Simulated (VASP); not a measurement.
The system is SnF3.

```xyz
4
Lattice="0.0000 3.3340 3.3340 3.3340 0.0000 3.3340 3.3340 3.3340 0.0000" Properties=species:S:1:pos:R:3 pbc="T T T"
Sn    3.3340    3.3340    3.3340
F     0.0000    0.0000    0.0000
F     5.0009    5.0009    5.0009
F     1.6670    1.6670    1.6670
```

The cell was built by a generator and needn't be a form met in nature.

- Program: VASP 6.6.1
- Task: relaxation of cell and atoms
- Functional: PBE
- Potentials or basis: VASP PAW PBE potentials, release 64 (Sn_d, F)
- Cutoff: 520 eV
- k mesh: 5 × 5 × 5
- Occupations: gaussian, width 0.15 eV
- Spin: no spin polarisation

At the start: pressure -12.7 GPa; volume 18.53 Å³/atom.

How do energy, volume and symmetry change on relaxing?

Over 8 steps the energy falls by 504.1 meV/atom and the volume is 11.35 Å³/atom (-38.8 %); space group Fm-3m (No. 225, to 0.05 Å).

The path:
```csv
step,energy change (eV),largest force (eV/Å),pressure (GPa),volume (Å³)
1,0.0000,0.0000,-12.69,74.12
2,-1.2098,0.0000,-13.24,59.46
3,4.8412,0.0000,197.93,27.30
4,-1.6096,0.0000,-11.54,54.43
5,-1.5773,0.0000,25.52,38.92
6,-1.9716,0.0000,-5.26,48.01
7,-2.0134,0.0000,1.33,44.79
8,-2.0165,0.0000,-0.08,45.39
```

Final structure:
```
Sn F
1.0
     0.00000    2.83127    2.83127
     2.83127    0.00000    2.83127
     2.83127    2.83127    0.00000
Sn F
1 3
Direct
  0.50000 0.50000 0.50000
  0.00000 0.00000 0.00000
  0.75000 0.75000 0.75000
  0.25000 0.25000 0.25000
```

Caveat: the volume moved by over 15 % at a fixed basis, so the end points are rough; an odd number of electrons without spin polarisation forces a metal; a magnetic or distorted state may lie lower.

Timing: the PBE cell relaxation behind this (4 atoms in its input) took 78 s of wall time on one MPI rank of Intel Xeon Platinum 8259CL (Skylake/Cascade Lake). The command was `mpirun -np 1 vasp_std > vasp.out`. The host was shared, so the time is rough.
